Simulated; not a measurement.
**5 guesses for LaZrN₂ and where they end**

Computed with DFT PBE, scalar-relativistic, plane waves, PAW. Settings: cutoff 420 eV, Γ-centred meshes spaced at most about 0.3 Å⁻¹, and about 0.25 Å⁻¹ or finer for metals (2π included), Gaussian smearing. No spin polarisation in the final relaxations.

Each guess was relaxed in cell and atoms at zero pressure, within the symmetry of its start. Temperature and zero-point effects are left out. Coordination counts N atoms around La and Zr (those within 1.25 times the shortest such distance or 1.15 times the sum of covalent radii).

| guess | made from | start group | V start (Å³/atom) | end group | V end (Å³/atom) | coordination at the end | gap on mesh (eV) | E over the lowest end (meV/atom) |
| --- | --- | --- | --- | --- | --- | --- | --- | --- |
| 1 | ZnSnP2 type | P-4m2 | 18.6 | ? | ? | ? | ? | ? |
| 2 | Mg2AgPd type | P4/mmm | 16.7 | P4/mmm | 13.3 | La 8, Zr 8 | 0 | 537 |
| 3 | TlCrTe2 type | P-3m1 | 17.6 | P-3m1 | 15.0 | La 6, Zr 6 | 0 | 32 |
| 4 | SrFeO2 type | P4/mmm | 15.6 | P4/mmm | 16.3 | La 8, Zr 4 | 0 | 0 |
| 5 | HfAl2Zn type | P4/mmm | 17.0 | P4/mmm | 13.7 | La 8, Zr 8 | 0 | 739 |

Guess 1 as it starts:

```
La Zr N
1.0
     3.75807    0.00000    0.00000
     0.00000    3.75807    0.00000
     0.00000    0.00000    5.27793
La Zr N
1 1 2
Direct
  0.50000 0.50000 0.50000
  0.00000 0.00000 0.00000
  0.00000 0.50000 0.22706
  0.50000 0.00000 0.77294
```

**Question.** Predict the end of this guess and its energy over the lowest end.

**Answer.** It ends in La and Zr ordered on zinc blende sites, space group P-4m2 (No. 115), with a = 3.641 Å, c = 5.572 Å, 18.5 Å³/atom and no gap. It lies 18 meV/atom over the lowest end, above guess 4 and below guess 3. Counting N atoms around La and Zr, this end has La 4, Zr 4 and the lowest (guess 4) has La 8, Zr 4.

```yaml
crystal:
  lattice:
    - [3.64063, 0.00000, 0.00000]
    - [0.00000, 3.64063, 0.00000]
    - [0.00000, 0.00000, 5.57216]
  atoms:
    - { symbol: La, position: [0.50000, 0.50000, 0.50000] }
    - { symbol: Zr, position: [0.00000, 0.00000, 0.00000] }
    - { symbol: N, position: [0.00000, 0.50000, 0.20363] }
    - { symbol: N, position: [0.50000, 0.00000, 0.79637] }
```

Energies over the elements count from the elements' standard structures at the same level (N₂ as a molecule), with no fitted energy shifts.

**Question.** Is the lowest end bound against the elements?

**Answer.** Yes: its formation energy is −1.24 eV/atom. A negative formation energy is needed for stability but isn't enough: competing phases decide.

For metals, differences of a few meV/atom aren't resolved. A magnetic state wasn't ruled out in cells without spin, among them P-4m2. Cells relaxed within their symmetry can be saddle points; a later kick test found a lower structure for LaZrN2 P4/mmm. A lower structure may well exist outside this small set. Some types were kept out of the candidates beforehand, so the set may lack a known form.

Cost: 5 of the runs behind this (PBE cell relaxation; inputs of 4 atoms) needed 78 s to 2.2 min of wall time each (median 93 s), on one thread of Intel Xeon at 2.7 GHz. Launch command: `dft run input.yaml --threads 1 --pin off --max-ram 2560MiB --backend cpu --events-out ev --progress --plain --runs-dir out`. The hosts were shared with other jobs. The program was a development build.
